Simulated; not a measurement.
**What a change of settings does to a run on TeO2**

The cell is built from the fluorite type as a first guess.

First run: DFT, PBE, PAW with the program's default frozen-core files, scalar-relativistic.

Command: `dft run input.yaml --threads 1 --pin off --max-ram 4096MiB --backend cpu --events-out ev --progress --plain --runs-dir out` The run took 12 s on 1 thread of Arm Neoverse V2, on a shared host, peak memory 0.33 GiB.

```yaml
crystal:
  lattice:
    - [0.0, 2.5553258337, 2.5553258337]
    - [2.5553258337, 0.0, 2.5553258337]
    - [2.5553258337, 2.5553258337, 0.0]
  atoms:
    - { symbol: Te, position: [0.0, 0.0, 0.0] }
    - { symbol: O, position: [0.25, 0.25, 0.25] }
    - { symbol: O, position: [0.75, 0.75, 0.75] }
kpoints:
  mp_grid: { grid: [11, 11, 11] }
scf:
  occupations: { method: fermi_dirac, width: 0.05 }
hamiltonian:
  xc: pbe
  pseudopotentials: { kind: paw }
output:
  forces: true
  stress: true
relax:
  f_tol: 0.005
  max_steps: 80
  cell: {}
```

Result: converged; relaxed volume 13.017 Å³/atom; 42 SCF iterations in all.

No spin–orbit coupling, which matters for the heavy atoms here.

The input is then changed:

```diff
@@ -9,10 +9,10 @@
     - { symbol: O, position: [0.75, 0.75, 0.75] }
 kpoints:
-  mp_grid: { grid: [11, 11, 11] }
+  mp_grid: { grid: [14, 14, 14] }
 scf:
   occupations: { method: fermi_dirac, width: 0.05 }
 hamiltonian:
   xc: pbe
-  pseudopotentials: { kind: paw }
+  pseudopotentials: { kind: nc, accuracy: standard }
 output:
   forces: true
```

Q: Predict the outcome of the changed run.

A: It converged; relaxed volume 12.985 Å³/atom; 37 SCF iterations in all.
